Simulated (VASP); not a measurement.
Input of a VASP 6.6.1 run:

Contents of INCAR:

```
ALGO     = Fast           # electronic algorithm
DIPOL    = 0.5 0.5 0.500
EDIFF    = 1E-6           # SCF threshold, eV
ENCUT    = 520            # plane-wave cutoff, eV
GGA      = PE             # functional
IDIPOL   = 3            
ISIF     = 2              # what is computed and relaxed
ISMEAR   = 0              # smearing method
IVDW     = 12             # dispersion correction
LASPH    = True           # aspherical terms in the spheres
LCHARG   = True           # write CHGCAR
LDIPOL   = True         
LELF     = True           # ELF
LREAL    = False          # projectors in reciprocal space
LVACPOTAV= True         
LVHAR    = True         
LWAVE    = False          # write WAVECAR
NBANDS   = 18             # bands
NELM     = 100            # most SCF steps
PREC     = Accurate       # precision mode
SIGMA    = 0.1            # smearing width, eV
```

File KPOINTS:

```
k-points
0
Gamma
  15 15 1
```

The input POSCAR:

```
TaS2
1.0
    3.3629213554      0.0000000000      0.0000000000
   -1.6814606777      2.9123753247      0.0000000000
    0.0000000000      0.0000000000     32.0000000000
Ta S
1 2
Direct
    0.0000000000      0.0000000000      0.5000000000
    0.3333333333      0.6666666667      0.5477192975
    0.6666666667      0.3333333333      0.4522807025
```

Potentials or basis: VASP PAW PBE potentials, release 64 (Ta_pv, S).

Launch:

```console
$ cat potpaw_PBE.64/Ta_pv/POTCAR potpaw_PBE.64/S/POTCAR > POTCAR
$ mpirun -np 1 vasp_std > vasp.out
```

Task: What does it give for the work function of the upper face?

Result: 5.06 eV.

Task: Estimate the work function of the lower face.

Result: 5.06 eV.

Forces on the atoms (eV/Å):
```
Ta   0.000  0.000  0.000
S    0.000  0.000  0.121
S    0.000  0.000 -0.121
```

Spin-orbit coupling is left out, which matters for the levels of Ta.

Cost: the PBE+D3(BJ) single point behind this (3 atoms in its input) needed 3.3 min on one MPI rank of Intel Xeon 6975P-C (Granite Rapids). The host was shared, so the time is rough.
